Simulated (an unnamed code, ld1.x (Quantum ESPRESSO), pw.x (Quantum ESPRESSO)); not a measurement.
## What a changed setting does to a pw.x run (bcc Si)

Potential: norm-conserving Troullier–Martins (Kleinman–Bylander form), ld1.x (Quantum ESPRESSO) 7.5, PBE; core [Ne], reference 3s2 3p0; waves: 3p (bound, empty): rc 1.60 bohr; 3d channel at 0.05 Ry: rc 1.70 bohr; 3s (bound): rc 1.55 bohr; local part: the s channel; core correction: none.

The reference run (k-mesh 15³, cutoffs 50/200 Ry, Fermi–Dirac 0.01 Ry, mixing_beta 0.4, conv_thr 1e-9, no spin) gives 0.92 GPa at 14.593 Å³/atom, where all-electron LAPW gives 0.35 GPa. This run, with its own iteration cap, changes smearing to gauss.

```
&control
  calculation='scf', prefix='x', pseudo_dir='./', outdir='./tmp', tstress=.true., disk_io='none'
/
&system
  ibrav=0, nat=1, ntyp=1, ecutwfc=50, ecutrho=200, nbnd=9,
  occupations='smearing', smearing='gauss', degauss=0.01
/
&electrons
  conv_thr=1e-09, mixing_beta=0.4, electron_maxstep=60
/
ATOMIC_SPECIES
Si 1.0 Si.UPF
CELL_PARAMETERS angstrom
  -1.53943562 1.53943562 1.53943562
  1.53943562 -1.53943562 1.53943562
  1.53943562 1.53943562 -1.53943562
ATOMIC_POSITIONS crystal
Si 0.0000 0.0000 0.0000
K_POINTS automatic
15 15 15 0 0 0
```

```bash
pw.x < Si.scf.in > Si.scf.out
```

How does the run end?

It converges in 8 iterations; the free energy moves by +10.5 meV/atom and the pressure by -0.08 GPa. Gaussian smearing of the same width is narrower in effect than Fermi–Dirac, so its quadratic term in F is smaller.

```
Message from routine setup:
     using ibrav=0 with symmetry is DISCOURAGED, use correct ibrav instead
     lattice parameter (alat)  =       5.0387  a.u.
     unit-cell volume          =      98.4784 (a.u.)^3
     number of electrons       =         4.00
     number of Kohn-Sham states=            9
     kinetic-energy cutoff     =      50.0000  Ry
     charge density cutoff     =     200.0000  Ry
     scf convergence threshold =      1.0E-09
     Exchange-correlation= PBE
     number of k points=   120  Gaussian smearing, width (Ry)=  0.0100
     iteration #  1     ecut=    50.00 Ry     beta= 0.40
     total energy              =      -7.85784832 Ry
     estimated scf accuracy    <       0.14106747 Ry
     iteration #  2     ecut=    50.00 Ry     beta= 0.40
     total energy              =      -7.84490931 Ry
     estimated scf accuracy    <       0.04692813 Ry
     iteration #  3     ecut=    50.00 Ry     beta= 0.40
     total energy              =      -7.84647383 Ry
     estimated scf accuracy    <       0.00010608 Ry
     [... 2 iterations left out ...]
     iteration #  6     ecut=    50.00 Ry     beta= 0.40
     total energy              =      -7.84652276 Ry
     estimated scf accuracy    <       0.00000001 Ry
     iteration #  7     ecut=    50.00 Ry     beta= 0.40
     total energy              =      -7.84652276 Ry
     estimated scf accuracy    <          1.5E-09 Ry
     iteration #  8     ecut=    50.00 Ry     beta= 0.40
     the Fermi energy is    10.4698 ev
!    total energy              =      -7.84652276 Ry
     estimated scf accuracy    <          1.0E-11 Ry
     smearing contrib. (-TS)   =      -0.00027217 Ry
     The total energy is F=E-TS. E is the sum of the following terms:
     one-electron contribution =       4.56948624 Ry
     hartree contribution      =       0.02936814 Ry
     xc contribution           =      -2.43728448 Ry
     ewald contribution        =     -10.00782050 Ry
     convergence has been achieved in   8 iterations
          total   stress  (Ry/bohr**3)                   (kbar)     P=        8.35
     Message from routine punch:
     Nothing written, as per user request (disk_io='none')
```

The run took about 7.6 s on one core of a shared host (Neoverse-V1, 32 threads, 247 GiB, load 12).
